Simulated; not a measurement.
Sr₂TeSe as one 4-atom ordering (R-3m) on the rocksalt lattice, relaxed with r2SCAN, was run in a plane-wave code under altered settings. All numbers are computed, without spin polarisation but where a row says otherwise.

```yaml
crystal:
  lattice:
    - [2.29154, 1.32302, 7.51211]
    - [-2.29154, 1.32302, 7.51211]
    - [0.00000, -2.64604, 7.51211]
  atoms:
    - { symbol: Se, position: [0.00000, 0.00000, 0.00000] }
    - { symbol: Te, position: [0.50000, 0.50000, 0.50000] }
    - { symbol: Sr, position: [0.25504, 0.25504, 0.25504] }
    - { symbol: Sr, position: [0.74496, 0.74496, 0.74496] }
```

The base run's other keys:
```yaml
kpoints:
  mp_grid: { grid: [4, 4, 4] }
hamiltonian:
  xc: hse06
scf:
  occupations: { method: fixed }
  n_extra_bands: 5
```

It takes 15 iterations with 2713 plane waves at 420 eV and 13 k points, and leaves a mean stress of -0.10 GPa. The gap over this mesh is 2.559 eV. It ran on 4 threads of Intel(R) Xeon(R) Platinum 8175M CPU @ 2.50GHz (Skylake/Cascade Lake), on a shared host.

Outcomes, with energy and stress as changes against the base:
```csv
setting,outcome,ΔF (meV/atom),Δ mean stress (GPa),gap on the mesh (eV),iterations,wall time
"PBE hybrid, exx coeff 0.05, omega 0.2078 1/Å",converged,–,+0.3,1.949,11,47 s
"PBE hybrid, exx coeff 0.2, omega 0.1 1/Å",converged,–,0.0,2.641,14,52 s
```
A dash marks a value that wasn't obtained or can't be compared. Stress is positive in compression. The base took 53 s.

- PBE hybrid, exx coeff 0.05, omega 0.2078 1/Å. That is 5 % exact exchange, screened with ω = 0.2078 1/Å, against HSE06's 25 % screened at 0.208 1/Å. The mean stress moves by +0.3 GPa and the gap on the mesh by -0.610 eV (to 1.949). Totals of different functionals aren't comparable.
- PBE hybrid, exx coeff 0.2, omega 0.1 1/Å. That is 20 % exact exchange, screened with ω = 0.1 1/Å, against HSE06's 25 % screened at 0.208 1/Å. The mean stress moves by 0.0 GPa and the gap on the mesh by +0.082 eV (to 2.641). Totals of different functionals aren't comparable. The program warns that on this mesh the truncation of the exchange isn't bounded, so part of the change can be an error of the mesh.

Spin-orbit coupling is left out, which matters wherever the heavy atoms make up the band edges.

The program warns that its thresholds are loose for a hybrid's stress.
